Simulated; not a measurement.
Method: DFT PBE, scalar-relativistic, plane waves, PAW. All cells share a 420 eV cutoff and Γ-centred k meshes spaced about 0.3 Å⁻¹ or finer (0.25 for metals, 2π included). Collinear spin where magnetic atoms keep a moment.

These are static total energies at zero pressure.

Two forms of MnBr₄ were relaxed alike.

A. (ferromagnetic moments up to 2.7 μB)

```xyz
5
Lattice="-3.7343 3.7343 5.1372 3.7343 -3.7343 5.1372 3.7343 3.7343 -5.1372" Properties=species:S:1:pos:R:3 pbc="T T T"
Mn    0.0000    0.0000    5.1372
Br    1.8497    0.0000    3.8148
Br    1.8846    3.7343   -1.3224
Br    3.7343    1.8846    1.3224
Br    0.0000    1.8497    6.4596
```

B. (ferromagnetic moments up to 2.7 μB)

```xyz
10
Lattice="0.0000 6.0122 6.0122 6.0122 0.0000 6.0122 6.0122 6.0122 0.0000" Properties=species:S:1:pos:R:3 pbc="T T T"
Mn    9.0183    9.0183    9.0183
Mn    6.0122    6.0122    6.0122
Br    4.7008    4.7008    4.7008
Br    7.3235    7.3235    4.7008
Br    7.3235    4.7008    7.3235
Br    4.7008    7.3235    7.3235
Br    7.7069    7.7069   10.3296
Br   10.3296   10.3296   10.3296
Br    7.7069   10.3296    7.7069
Br   10.3296    7.7069    7.7069
```

Task: Which would you expect to be lower, and how large is the difference?

Result: A is lower, by 26 meV/atom. A has space group I-4m2 (No. 119), 57.3 Å³/atom and no gap on its mesh; B has space group Fd-3m (No. 227), 43.5 Å³/atom and no gap. Counting Br atoms around Mn (those within 1.25 times the shortest such distance or 1.15 times the sum of covalent radii), A and B both have Mn 4. Both come from trial cells of a structure search, whose lowest cell (Cmmm, 32.9 Å³/atom) lies 10 meV/atom below the lower of the two.

The k mesh leaves some 4 meV/atom of noise in the energy of each metallic cell. Weakly bound directions are ill-defined at this level, which has no dispersion term (I-4m2, Fd-3m), and this can change margins and order among such cells. No Hubbard U is applied to the open shell of Mn. Another magnetic order may lie lower. In such compounds a missing gap is often an artefact of a semilocal functional without U, since the open shell pins the Fermi level. Cells relaxed within their symmetry can be saddle points. Some candidate types were left out of the draw beforehand, so a known form may be missing.

Timing: 3 of the runs behind this (PBE cell relaxation; inputs of 5 to 10 atoms) took 2.8 to 4.6 min of wall time each, on 1 to 4 threads of Arm Neoverse N1. Launch command of the longest: `dft run input.yaml --threads 1 --pin off --max-ram 2560MiB --backend cpu --events-out ev --progress --plain --runs-dir out`. The hosts were shared, and the program was a development build.
